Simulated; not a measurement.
The calculation used DFT PBE, scalar-relativistic, plane waves, PAW. Settings: cutoff 420 eV, Γ-centred meshes spaced at most about 0.3 Å⁻¹, and about 0.25 Å⁻¹ or finer for metals (2π included), Gaussian smearing. Spin is collinear in cells that carry moments; the others ran without spin or lost their moments.

All energies are static (0 K, no zero-point motion).

Question: Order these relaxed structures of CoSiGe3 by energy, lowest first, with the energy over the lowest of them.
A.
(no moments)
```xyz
5
Lattice="4.5469 0.0000 0.0000 0.0000 4.5469 0.0000 0.0000 0.0000 4.5469" Properties=species:S:1:pos:R:3 pbc="T T T"
Co    2.2734    2.2734    2.2734
Si    0.0000    0.0000    0.0000
Ge    2.2734    2.2734    0.0000
Ge    0.0000    2.2734    2.2734
Ge    2.2734    0.0000    2.2734
```

B.
(parallel moments up to 0.8 μB)
```xyz
5
Lattice="3.3689 0.0000 0.0000 0.0000 3.3689 0.0000 0.0000 0.0000 7.6820" Properties=species:S:1:pos:R:3 pbc="T T T"
Si    1.6844    1.6844    0.0000
Ge    1.6844    1.6844    2.5484
Ge    1.6844    1.6844    5.1335
Ge    0.0000    0.0000    0.0000
Co    0.0000    0.0000    3.8410
```

C.
(no moments)
```xyz
5
Lattice="5.3317 0.0000 0.0000 -2.6659 4.6174 0.0000 0.0000 0.0000 4.2790" Properties=species:S:1:pos:R:3 pbc="T T T"
Co    0.0000    0.0000    0.0000
Si    0.0000    0.0000    2.1395
Ge    2.6659    0.0000    0.0000
Ge   -1.3329    2.3087    0.0000
Ge    1.3329    2.3087    0.0000
```

D.
(parallel moments up to 2.1 μB)
```xyz
5
Lattice="4.7414 0.0000 0.0000 0.0000 4.7414 0.0000 0.0000 0.0000 4.7414" Properties=species:S:1:pos:R:3 pbc="T T T"
Si    2.3707    2.3707    2.3707
Ge    0.0000    2.3707    2.3707
Ge    2.3707    2.3707    0.0000
Ge    2.3707    0.0000    2.3707
Co    0.0000    0.0000    0.0000
```

Answer: A (0 meV/atom), B (18 meV/atom), C (123 meV/atom), D (633 meV/atom). Forms: A cubic perovskite type, Pm-3m; B P4/mmm; C P6/mmm; D cubic perovskite type, Pm-3m. Counting Ge or Si atoms around Co (for each partner element, those within 1.25 times its shortest distance or 1.15 times the sum of covalent radii, where it is the nearest in units of that sum or under 1.3; a plus sign parts groups by distance over the sum of covalent radii; the shortest distance is added where it exceeds 1.18 times the sum of covalent radii): A has Co 6; B has Co 8; C has Co 2+6; D has Co 12 from 3.4 Å. B holds Ge–Ge pairs (shortest 2.59 Å) (bonds between like non-metal atoms; other contacts aren't counted). All come from invented guesses. Even the lowest of the cells shown lies +0.43 eV/atom against the elements.

For metals, differences of a few meV/atom aren't resolved. The magnetic state reached may not be the lowest. Cells relaxed within their symmetry can be saddle points. Some structure types and database cells were kept out of the candidates from the start, so a known form may be missing.
